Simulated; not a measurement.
**ReO3-type ThTe3**

Level of theory: DFT, PBEsol, scalar-relativistic, no spin polarisation; plane waves to 420 eV with PAW datasets, Γ-centred 6×6×6 mesh, 0.05 eV Gaussian smearing. The datasets are the program's generated set soft_2.

```xyz
4
Lattice="6.0438 0.0000 0.0000 0.0000 6.0438 0.0000 0.0000 0.0000 6.0438" Properties=species:S:1:pos:R:3 pbc="T T T"
Th    0.0000    0.0000    0.0000
Te    3.0219    0.0000    0.0000
Te    0.0000    0.0000    3.0219
Te    0.0000    3.0219    0.0000
```

The structure was built from a prototype; whether the compound forms in it isn't claimed. The ideal cubic cell shuts out tilts of the octahedra, which such structures often take.

Cell and atoms are those of this level's equilibrium.

The cell has space group Pm-3m (read at 0.01 Å). In it the stress is 0.00, 0.00, 0.00, 0.00, 0.00, 0.00 GPa and the largest force component 0.000 eV/Å. Each change below starts from this cell, without further relaxation. Stress is in GPa, positive in compression, in the order xx, yy, zz, yz, xz, xy; energies are counted from the cell above and are free energies with the smearing's entropy, which match forces and stress in a metal.

Q: What happens when atom 4 (Te) is moved by 0.05 Å along z?

A: The energy changes by 0.4 meV per cell, and the force on it along the shift is -0.0146 eV/Å (−F/u = 0.29 eV/Å²). Stress: 0.00, -0.01, 0.00, 0.00, 0.00, 0.00.
```
atom  Fx (eV/Å)     Fy      Fz
 Th1      0.000  0.000   0.015
 Te2      0.000  0.000   0.002
 Te3      0.000  0.000  -0.002
 Te4      0.000  0.000  -0.015
```

Q: What stress follows from an engineering strain of -2 % in yz, atoms carried along?

A: -0.01, 0.00, 0.00, -0.14, 0.00, 0.00 GPa; the energy changes by -2.0 meV per cell.
The stress changes with the wrong sign for a stable crystal (a clamped-atom constant of about -7.1 GPa), so the cell is unstable against this strain on this mesh; in a metal a finer mesh can change the sign.

Spin–orbit coupling, which matters for such heavy elements, is left out. The program warned that the potential is rough where the density is thin (voids or gaps), so long spacings are poorly fixed.

Timing: 3 timed runs behind this (PBEsol single point; inputs of 4 atoms) needed 7.3 to 20 s of wall time each, on 4 threads of Arm Neoverse V1. Launch command: `dft run input.yaml --threads 4 --pin off --max-ram 4096MiB --backend cpu --events-out ev --progress --plain --runs-dir out`. The hosts were shared, so the times are rough. The program was a development build.
